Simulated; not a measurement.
**TiTe under changes of volume**

One of the cells (36.284 Å³/atom); the others are scaled copies at fixed shape and fractional positions:

```
Ti Te
1.0
     0.00000    3.31060    3.31060
     3.31060    0.00000    3.31060
     3.31060    3.31060    0.00000
Ti Te
1 1
Direct
  0.00000 0.00000 0.00000
  0.25000 0.25000 0.25000
```

The cell comes from a database or a generator and needn't be the stable form of this composition.

* Program: an electronic-structure code
* Functional: PBE
* Potentials or basis: built-in PAW
* Cutoff: 420 eV (not typed: the program's choice for these potentials)
* k mesh: 7 × 7 × 7
* Occupations: fermi-dirac, width 0.05 eV
* Spin: no spin polarisation

```csv
volume (Å³/atom),energy over the lowest point (meV/atom),pressure (GPa)
34.107,0.00,-4.6
34.833,22.66,-5.2
35.559,47.99,-5.8
36.284,75.64,-6.2
37.010,105.31,-6.6
37.736,?,?
38.461,169.67,-7.3
```

Q: What does the run at 37.736 Å³/atom give?

A: Energy over the lowest point 136.73 meV/atom; pressure -7.0 GPa.

Worked out: A Birch-Murnaghan fit of order 3 (a polynomial in V^(-2/3)) to the other rows has no minimum within the range. It gives 136.76 meV/atom at 37.736 Å³/atom, against the run's 136.73, and -dE/dV = -7.1 GPa, against -7.0.

Energies are extrapolated to zero smearing.

Run times: 7 timed runs behind this (PBE single point; inputs of 2 atoms) took 1.7 to 2.3 s of wall time each (median 1.8 s), on one thread of Intel Xeon at 2.3 GHz. Launch command: `dft run input.yaml --threads 1 --pin off --max-ram 3584MiB --backend cpu --events-out ev --progress --plain --runs-dir out`. The hosts were shared with other jobs. The program was a development build.
